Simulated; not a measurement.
Co, bcc: geometry optimisation

Theory: DFT, revPBE, plane waves (420 eV) with PAW, scalar-relativistic. (PAW data from PBE, frozen cores regenerated.)

k-point mesh 11×11×11, Fermi-Dirac smearing 0.05 eV, starting moments 1.70, -1.70 μB. Cell and atoms relax.

Starting structure:

```yaml
crystal:
  lattice:
    - [2.8082743434, 0.0, 0.0]
    - [0.0, 2.8082743434, 0.0]
    - [0.0, 0.0, 2.8082743434]
  atoms:
    - { symbol: Co, position: [0.0, 0.0, 0.0], spin: 1.7 }
    - { symbol: Co, position: [0.5, 0.5, 0.5], spin: -1.7 }
hamiltonian:
  xc: revpbe
  pseudopotentials:
    kind: paw
    paw:
      Co: "pseudopotentials/Co.paw"
basis:
  ecutwfc: 420
  fft_grid_basis: typed
kpoints:
  mp_grid: { grid: [11, 11, 11], shift: [0, 0, 0] }
magnetization:
  spin_polarized: true
scf:
  occupations: { method: fermi_dirac, width: 0.05 }
relax:
  max_steps: 60
  f_tol: 0.01
  cell: {}
```

What cell does the relaxation end in?

Im-3m (spin ignored) with a = 2.792 Å; 10.89 Å³ per atom against 11.07 at the start (-1.7 %).

How much energy does the relaxation gain?

2.0 meV per atom.

Which magnetic state does it end in?

antiferromagnetic, largest moment 0.85 μB in the atomic sphere; moments 0.85, -0.85 μB.

Time and hardware: the revPBE relaxation behind this (2 atoms in its input) took 5.3 s of wall time on 2 threads of Intel Xeon Platinum 8559C (Emerald Rapids). Command: `dft run input.yaml --threads 2 --pin off --max-ram 5120MiB --backend cpu --events-out ev --progress --plain --runs-dir out`. The host was shared, and the program was a development build.
